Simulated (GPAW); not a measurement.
# RuN (Fm-3m) in GPAW: convergence with bands over the usual count

Aim: find how far bands over the usual count must go before the results for RuN settle, at PBE. This setting moves, with any that are tied to it; all else stays.

Everything below comes from runs of GPAW 26.7.0. Logs are shortened: lines on timing, memory, paths and dates and some standing lists are left out, and cuts for length are marked. The log counts tension as positive stress, the text compression.

## (1) The structure

It takes space group Fm-3m (No. 225, cubic). The conventional cell has a = 4.510 Å, b = 4.510 Å, c = 4.510 Å, α = 90.00°, β = 90.00°, γ = 90.00°. Around Ru (site symmetry m-3m) lie 6 N at 2.25 Å. N (site symmetry m-3m) is surrounded by 6 Ru at 2.25 Å.

The cell comes from a database or a generator and needn't be the stable form of this composition.

## (2) With bands over the usual count 0.72

The input, run.py:

```python
from ase import Atoms
from ase.dft.bandgap import bandgap
from ase.io import write
from ase.units import GPa
from gpaw import GPAW, PW

atoms = Atoms(['Ru', 'N'],
              cell=[[0.0, 2.25483487, 2.25483487],
                    [2.25483487, 0.0, 2.25483487],
                    [2.25483487, 2.25483487, 0.0]],
              scaled_positions=[[0.5, 0.5, 0.5],
                                [0.0, 0.0, 0.0]],
              pbc=True)

calc = GPAW(mode=PW(800),
            xc='PBE',
            kpts={'size': (10, 10, 10), 'gamma': True},
            occupations={'name': 'fermi-dirac', 'width': 0.05},
            nbands=15,
            convergence={'density': 1e-05, 'energy': 1e-05},
            maxiter=100,
            txt='gpaw.txt')
atoms.calc = calc
energy = atoms.get_potential_energy()
forces = atoms.get_forces()
stress = atoms.get_stress()
calc.write('gs.gpw')
write('result.traj', atoms)
print(f'Energy: {energy:.6f} eV')
print('Forces (eV/A):')
print(forces.round(4))
print('Stress (GPa):', (stress / GPa).round(3))
print('Fermi level:', round(calc.get_fermi_level(), 4), 'eV')
print(f'Gap: {bandgap(calc)[0]:.4f} eV, direct: {bandgap(calc, direct=True)[0]:.4f} eV')
```

Potentials or basis: GPAW PAW data sets (gpaw-data 1.2.1), pw.

Command:

```
> OMP_NUM_THREADS=1 python run.py
```

gpaw.txt:

```text
__  _  _
 | _ |_)|_||  |
 |__||  | ||/\| - 26.7.0

Input parameters:
  mode=PW(ecut=800.0),
  convergence={'density': 1e-05, 'energy': 1e-05},
  kpts=MonkhorstPack(size=(10, 10, 10), gamma=True),
  maxiter=100,
  nbands=15,
  occupations=Occupations(name='fermi-dirac', width=0.05),
  xc=XC(name='PBE')

Diagonalizing LCAO Hamiltonian
Converting LCAO to pw mode

              Ru

       N

Atoms  # Å, Bohr magnetons
|   | symbol |        x |        y |        z |    initial magnetic moments |
|---|--------|----------|----------|----------|-----------------------------|
| 0 |     Ru | 2.254835 | 2.254835 | 2.254835 | ( 0.0000,  0.0000,  0.0000) |
| 1 |      N | 0.000000 | 0.000000 | 0.000000 | ( 0.0000,  0.0000,  0.0000) |

Unit cell  # Å
| periodic |        x |        y |        z |  lengths |    angles |
|----------|----------|----------|----------|----------|-----------|
|      yes | 0.000000 | 2.254835 | 2.254835 | 3.188818 | 60.000000 |
|      yes | 2.254835 | 0.000000 | 2.254835 | 3.188818 | 60.000000 |
|      yes | 2.254835 | 2.254835 | 0.000000 | 3.188818 | 60.000000 |

Number of symmetries: 48
Symmetry operations  # r_c * U_cc + t_c -> r_c
|    | kind |            matrix            |
|----|------|------------------------------|
|  0 |  σ   |  1, 0, 0,  1, 0,-1,  1,-1, 0 |
|  1 |  C2  |  1, 0, 0,  1,-1, 0,  1, 0,-1 |
|  2 |  E   |  1, 0, 0,  0, 1, 0,  0, 0, 1 |
|  3 |  σ   |  1, 0, 0,  0, 0, 1,  0, 1, 0 |
|  4 |  C4  |  1, 0,-1,  1, 0, 0,  1,-1, 0 |
|  5 |  S6  |  1, 0,-1,  1,-1, 0,  1, 0, 0 |
|  6 |  σ   |  1, 0,-1,  0, 1,-1,  0, 0,-1 |
|  7 |  C3  |  1, 0,-1,  0, 0,-1,  0, 1,-1 |
|  8 |  S6  |  1,-1, 0,  1, 0, 0,  1, 0,-1 |
|  9 |  C4  |  1,-1, 0,  1, 0,-1,  1, 0, 0 |
| 10 |  C3  |  1,-1, 0,  0,-1, 1,  0,-1, 0 |
| 11 |  σ   |  1,-1, 0,  0,-1, 0,  0,-1, 1 |
| 12 |  σ   |  0, 1, 0,  1, 0, 0,  0, 0, 1 |
| 13 |  C4  |  0, 1, 0,  0, 1,-1, -1, 1, 0 |
| 14 |  C3  |  0, 1, 0,  0, 0, 1,  1, 0, 0 |
| 15 |  S6  |  0, 1, 0, -1, 1, 0,  0, 1,-1 |
| 16 |  C2  |  0, 1,-1,  1, 0,-1,  0, 0,-1 |
| 17 |  σ   |  0, 1,-1,  0, 1, 0, -1, 1, 0 |
| 18 |  S4  |  0, 1,-1,  0, 0,-1,  1, 0,-1 |
| 19 |  C4  |  0, 1,-1, -1, 1, 0,  0, 1, 0 |
| 20 |  C3  |  0, 0, 1,  1, 0, 0,  0, 1, 0 |
| 21 |  σ   |  0, 0, 1,  0, 1, 0,  1, 0, 0 |
| 22 |  S6  |  0, 0, 1,  0,-1, 1, -1, 0, 1 |
| 23 |  C4  |  0, 0, 1, -1, 0, 1,  0,-1, 1 |
| 24 |  S4  |  0, 0,-1,  1, 0,-1,  0, 1,-1 |
| 25 |  C3  |  0, 0,-1,  0, 1,-1,  1, 0,-1 |
| 26 |  C2  |  0, 0,-1,  0,-1, 0, -1, 0, 0 |
| 27 |  S6  |  0, 0,-1, -1, 0, 0,  0,-1, 0 |
| 28 |  S4  |  0,-1, 1,  1,-1, 0,  0,-1, 0 |
| 29 |  C4  |  0,-1, 1,  0, 0, 1, -1, 0, 1 |
| 30 |  C2  |  0,-1, 1,  0,-1, 0,  1,-1, 0 |
| 31 |  σ   |  0,-1, 1, -1, 0, 1,  0, 0, 1 |
| 32 |  C3  |  0,-1, 0,  1,-1, 0,  0,-1, 1 |
| 33 |  S6  |  0,-1, 0,  0, 0,-1, -1, 0, 0 |
| 34 |  S4  |  0,-1, 0,  0,-1, 1,  1,-1, 0 |
| 35 |  C2  |  0,-1, 0, -1, 0, 0,  0, 0,-1 |
| 36 |  C2  | -1, 1, 0,  0, 1, 0,  0, 1,-1 |
| 37 |  S6  | -1, 1, 0,  0, 1,-1,  0, 1, 0 |
| 38 |  S4  | -1, 1, 0, -1, 0, 1, -1, 0, 0 |
| 39 |  C3  | -1, 1, 0, -1, 0, 0, -1, 0, 1 |
| 40 |  S6  | -1, 0, 1,  0, 0, 1,  0,-1, 1 |
| 41 |  C2  | -1, 0, 1,  0,-1, 1,  0, 0, 1 |
| 42 |  C3  | -1, 0, 1, -1, 1, 0, -1, 0, 0 |
| 43 |  S4  | -1, 0, 1, -1, 0, 0, -1, 1, 0 |
| 44 |  C2  | -1, 0, 0,  0, 0,-1,  0,-1, 0 |
| 45 |  i   | -1, 0, 0,  0,-1, 0,  0, 0,-1 |
| 46 |  σ   | -1, 0, 0, -1, 1, 0, -1, 0, 1 |
| 47 |  C2  | -1, 0, 0, -1, 0, 1, -1, 1, 0 |

BZ-sampling:
  Number of BZ points: 1000
  Number of IBZ points: 47

  Monkhorst-Pack size: [10, 10, 10]
  Monkhorst-Pack shift: [0.05, 0.05, 0.05]

K-points  # in reciprocal-cell coordinates
|     |                                coordinates |     weight |
|-----|--------------------------------------------|------------|
|   0 | (  0.00000000,   0.00000000,   0.00000000) | 0.00100000 |
|   1 | (  0.10000000,   0.10000000,   0.00000000) | 0.00600000 |
|   2 | (  0.10000000,   0.10000000,   0.10000000) | 0.00800000 |
|   3 | (  0.20000000,   0.10000000,   0.10000000) | 0.01200000 |
|   4 | (  0.20000000,   0.20000000,   0.00000000) | 0.00600000 |
|   5 | (  0.20000000,   0.20000000,   0.10000000) | 0.02400000 |
|   6 | (  0.20000000,   0.20000000,   0.20000000) | 0.00800000 |
|   7 | (  0.30000000,   0.20000000,   0.10000000) | 0.02400000 |
|   8 | (  0.30000000,   0.20000000,   0.20000000) | 0.02400000 |
|   9 | (  0.30000000,   0.30000000,   0.00000000) | 0.00600000 |
| ... |                                            |            |
|  46 | (  0.50000000,   0.50000000,   0.50000000) | 0.00400000 |

Plane wave coefficients: 1243
Cutoff: 800.0 eV

Spin-components: 1 (collinear spins)
Bands:           15
Projectors:      11
Spin-degeneracy: 2
Datatype:        complex128

Parallelization:
  kpt:    1
  domain: 1
  band:   1

Density:
  Valence electrons: 21.0
  Components: 1
  Grid points: [21 21 21]
  Charge: 0.0  # |e|

Potential:
  Grid points: [21 21 21]

species:
  Ru:
    name:    Ruthenium
    Z:       44.0
    valence: 16
    core:    28
    charge:  0.0  # [|e|]
    compensation charges:
      type: gauss
      rc: 0.39  # [Å]
      lmax: 2
    cutoffs:
      filter: 2.16  # [Å]
      core: 1.30  # [Å]
    projectors
    | kind |    occ | energy [eV] | rcut [Å] |
    |------|--------|-------------|----------|
    |   4s |  2.000 |     -76.316 |    1.281 |
    |   5s |  1.000 |      -4.236 |    1.281 |
    |   4p |  6.000 |     -46.423 |    1.286 |
    |   5p |  0.000 |      -0.913 |    1.286 |
    |   4d |  7.000 |      -5.203 |    1.254 |
    |    d |        |      22.008 |    1.254 |

    Using partial waves for Ru as LCAO basis

  N:
    name:    Nitrogen
    Z:       7.0
    valence: 5
    core:    2
    charge:  0.0  # [|e|]
    compensation charges:
      type: gauss
      rc: 0.18  # [Å]
      lmax: 2
    cutoffs:
      filter: 1.11  # [Å]
      core: 0.96  # [Å]
    projectors
    | kind |    occ | energy [eV] | rcut [Å] |
    |------|--------|-------------|----------|
    |   2s |  2.000 |     -18.583 |    0.603 |
    |   2p |  3.000 |      -7.089 |    0.529 |
    |    s |        |       8.629 |    0.603 |
    |    p |        |      20.123 |    0.529 |
    |    d |        |       0.000 |    0.577 |

    Using partial waves for N as LCAO basis

Reference energy: -124726.846487  # eV

eigensolver:
  PPCG
  Converge bands: occupied
  niter=2

density mixing:
  MSR1-Mixer
  Pratt-step length: 0.05
  Maximum mixing coefficient: 0.75
  Old densities: 10
  SVD Regularization: 0.005
  Good broyden scale: 1.0
  Trust region scale: 1.0
  Backstep threshold: 4.0
  History deletion threshold: 6.0
  Fourier metric: weight=20.0, sigma=0.015

occupation numbers:
  Fermi-Dirac:
    width: 0.0500  # eV

poisson solver:
  ecut: 6400.0  # eV

xc functional:
  name: PBE with 2 nearest neighbor stencil

convergence criteria:
- Maximum integral of absolute [dens]ity change: 1e-05 electrons / valence electron
- Maximum [total energy] change in last 3 cyles: 1e-05 eV / valence electron
- Maximum integral of absolute [eigenst]ate change: 4e-08 eV^2 / valence electron
maximum number of iterations: 100

SCF iterations
|iter     | |      energy | eigst |  dens |
|---------|-|-------------|-------|-------|
|iter:   1| |  -18.071551 | +0.21 |       |
|iter:   2| |  -17.069822 | -1.60 | -0.92 |
|iter:   3| |  -15.776263 | -0.83 | -1.02 |
|iter:   4| |  -15.735700 | -2.42 | -1.64 |
|iter:   5| |  -15.740267 | -2.46 | -1.85 |
|iter:   6| |  -15.730270 | -3.08 | -2.05 |
|iter:   7| |  -15.730285 | -4.90 | -2.98 |
|iter:   8| |  -15.730289c| -6.57 | -3.66 |
|iter:   9| |  -15.730289c| -8.08c| -4.56 |
|iter:  10| |  -15.730289c| -9.06c| -5.41c|

Converged in 10 steps
Energy contributions relative to reference atoms: (reference = -124726.846487)

Energy contributions:
  Kinetic:          -6.760579
  Coulomb:           1.531026
  Zero:             -0.262964
  External:          0.000000
  Xc:              -10.217309
  Entropy:          -0.040923
  Spinorbit:         0.000000
  ----------------------------
  Free energy:     -15.750750
  Extrapolated:    -15.730289

dipole moment: (-11.226354, -11.226354, -11.226354)  # |e|*Ang

Fermi level: 10.453
Eigenvalues  # (at kpt = [0.000, 0.000, 0.000])
| band index |      eig [eV] | occ [0-2] |
|------------|---------------|-----------|
|          0 |       -62.600 |     2.000 |
|        ... |               |           |
|          5 |         8.006 |     2.000 |
|          6 |         8.006 |     2.000 |
|          7 |         8.006 |     2.000 |
|          8 |         8.468 |     2.000 |
|          9 |         8.468 |     2.000 |
|         10 |         8.468 |     2.000 |
|         11 |         8.800 |     2.000 |
|         12 |         8.800 |     2.000 |
|         13 |        13.559 |     0.000 |
|         14 |        30.210 |     0.000 |

No gap
No difference between direct/indirect transitions

Forces  # eV/Ang
|       x |        y |        z |
|---------|----------|----------|
| 0.00000 | -0.00000 | -0.00000 |  # Ru   0
| 0.00000 |  0.00000 |  0.00000 |  # N    1

Stress tensor  # eV/Ang^3
|         x |         y |         z |
|-----------|-----------|-----------|
|  0.193185 | -0.000000 | -0.000000 |
| -0.000000 |  0.193185 |  0.000000 |
| -0.000000 |  0.000000 |  0.193185 |

# Writing to gs.gpw (mode='')
```

stdout:

```text
Energy: -15.730289 eV
Forces (eV/A):
[[ 0. -0. -0.]
 [ 0.  0.  0.]]
Stress (GPa): [30.952 30.952 30.952  0.    -0.    -0.   ]
Fermi level: 10.4529 eV
Gap: 0.0000 eV, direct: 0.0000 eV
```

Wall time 21 s (1 thread of Arm Neoverse V1, shared host); peak memory 0.15 GiB.

Results:

* Free energy: -15.7508 eV
* Pressure: -31.0 GPa
* Band gap on the k mesh: none (metal or under the smearing width)

## (3) With bands over the usual count 0.8

Changes to run.py since step 2:

```diff
@@ -18,3 +18,3 @@
             occupations={'name': 'fermi-dirac', 'width': 0.05},
-            nbands=15,
+            nbands=17,
             convergence={'density': 1e-05, 'energy': 1e-05},
```

Potentials or basis: GPAW PAW data sets (gpaw-data 1.2.1), pw.

Command:

```
> OMP_NUM_THREADS=1 python run.py
```

Run time: 24 s. Hardware: 1 thread of Arm Neoverse V1, shared host; peak memory 0.15 GiB.

Results (log left out):

| Item | Value |
| --- | --- |
| Free energy | -15.7508 eV |
| Pressure | -31.0 GPa |
| Band gap on the k mesh | none (metal or under the smearing width) |

## (4) With bands over the usual count 0.9

Changes to run.py since step 3:

```diff
@@ -18,3 +18,3 @@
             occupations={'name': 'fermi-dirac', 'width': 0.05},
-            nbands=17,
+            nbands=19,
             convergence={'density': 1e-05, 'energy': 1e-05},
```

Command:

```
> OMP_NUM_THREADS=1 python run.py
```

Run time: 26 s. Hardware: 1 thread of Arm Neoverse V1, shared host; peak memory 0.15 GiB.

It converged, with:

```
Free energy            : -15.7508 eV
Pressure               : -31.0 GPa
Band gap on the k mesh : none (metal or under the smearing width)
```

## (5) With bands over the usual count 1

Changes to run.py since step 4:

```diff
@@ -18,3 +18,3 @@
             occupations={'name': 'fermi-dirac', 'width': 0.05},
-            nbands=19,
+            nbands=21,
             convergence={'density': 1e-05, 'energy': 1e-05},
```

Command:

```
> OMP_NUM_THREADS=1 python run.py
```

It took 29 s on 1 thread of Arm Neoverse V1, shared host; peak memory 0.16 GiB.

It converged, with:

```
Free energy            : -15.7508 eV
Pressure               : -31.0 GPa
Band gap on the k mesh : none (metal or under the smearing width)
```

## (6) With bands over the usual count 1.3

Changes to run.py since step 5:

```diff
@@ -18,3 +18,3 @@
             occupations={'name': 'fermi-dirac', 'width': 0.05},
-            nbands=21,
+            nbands=27,
             convergence={'density': 1e-05, 'energy': 1e-05},
```

Potentials or basis: GPAW PAW data sets (gpaw-data 1.2.1), pw.

Command:

```
> OMP_NUM_THREADS=1 python run.py
```

Wall time 36 s (1 thread of Arm Neoverse V1, shared host); peak memory 0.16 GiB.

It converged, with:

```yaml
Free_energy: -15.7508 eV
Pressure: -31.0 GPa
Band_gap_on_the_k_mesh: none (metal or under the smearing width)
```

## (7) With bands over the usual count 1.7

Changes to run.py since step 6:

```diff
@@ -18,3 +18,3 @@
             occupations={'name': 'fermi-dirac', 'width': 0.05},
-            nbands=27,
+            nbands=36,
             convergence={'density': 1e-05, 'energy': 1e-05},
```

Command:

```
> OMP_NUM_THREADS=1 python run.py
```

Wall time 45 s (1 thread of Arm Neoverse V1, shared host); peak memory 0.17 GiB.

Results (log left out):

| Item | Value |
| --- | --- |
| Free energy | -15.7508 eV |
| Pressure | -31.0 GPa |
| Band gap on the k mesh | none (metal or under the smearing width) |

## (8) With bands over the usual count 2.5

Changes to run.py since step 7:

```diff
@@ -18,3 +18,3 @@
             occupations={'name': 'fermi-dirac', 'width': 0.05},
-            nbands=36,
+            nbands=52,
             convergence={'density': 1e-05, 'energy': 1e-05},
```

Command:

```
> OMP_NUM_THREADS=1 python run.py
```

Wall time 68 s (1 thread of Arm Neoverse V1, shared host); peak memory 0.18 GiB.

It converged, with:

- Free energy: -15.7508 eV
- Pressure: -31.0 GPa
- Band gap on the k mesh: none (metal or under the smearing width)

## (9) The series at a glance

```tsv
bands over the usual count	energy less the tightest run, at zero smearing (meV/atom)	SCF cycles	CPU time (s)	peak memory (GiB)
0.72	0.00	10	21	0.15
0.8	0.00	10	24	0.15
0.9	0.00	10	26	0.15
1	0.00	10	29	0.16
1.3	0.00	10	36	0.16
1.7	0.00	10	45	0.17
2.5	0.00	10	68	0.18
```

Against the tightest run, the energy stays within 1 meV/atom from 0.72 on. The tightest run that finished is the yardstick and may itself not be fully converged.

Caveats: the pressure on the cell as given is tens of GPa.
